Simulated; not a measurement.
Method: DFT PBE, scalar-relativistic, plane waves, PAW. All cells share a 420 eV cutoff and Γ-centred k meshes spaced at most about 0.3 Å⁻¹ (about 0.25 or finer for metals, 2π included). No spin polarisation.

Temperature and zero-point effects are left out.

Compare these two cells of In2As3, each relaxed at this level.

A.

```
In As
1.0
     4.48843    0.00000    0.00000
    -2.24422    3.88710    0.00000
     0.00000    0.00000    8.30003
In As
2 3
Direct
  0.33333 0.66667 0.16020
  0.66667 0.33333 0.83980
  0.00000 0.00000 0.00000
  0.33333 0.66667 0.49269
  0.66667 0.33333 0.50731
```

B.

```
In As
1.0
     6.55794    0.00000    0.00000
     0.00000    6.55794    0.00000
     0.00000    0.00000    6.55794
In As
4 6
Direct
  0.25000 0.25000 0.25000
  0.25000 0.75000 0.75000
  0.75000 0.75000 0.25000
  0.75000 0.25000 0.75000
  0.00000 0.50000 0.50000
  0.00000 0.50000 0.00000
  0.50000 0.00000 0.50000
  0.00000 0.00000 0.50000
  0.50000 0.00000 0.00000
  0.50000 0.50000 0.00000
```

Problem. Which is lower in energy, and by how much?

Solution. A is lower, by 128 meV/atom. A has space group P-3m1 (No. 164), 29.0 Å³/atom and no gap on its mesh; B has space group Pn-3m (No. 224), 28.2 Å³/atom and no gap. Counting As atoms around In (those within 1.25 times the shortest such distance or 1.15 times the sum of covalent radii), A has In 4 and B has In 6. A holds As–As nets (shortest 2.59 Å); in B the shortest As–As distance is 3.28 Å. Even the lower one lies +0.06 eV/atom against the reference forms of the elements (uncorrected), so neither is stable at this level. In A, In has 4 As at 2.76–2.91 Å; As on a site of symmetry -3m is surrounded by 6 In at 2.91 Å; As on a site of symmetry 3m has 3 As at 2.59 Å and 1 In at 2.76 Å. In B, In is surrounded by 6 As at 2.84 Å; around As lie 4 In at 2.84 Å and 4 As at 3.28 Å. Both come from invented guesses. Shaken at random and relaxed again, A came back.

In P-3m1 an odd number of electrons in the primitive cell allows no gap without spin; a larger cell or a magnetic state could open one. Cells without such a test can be saddle points.
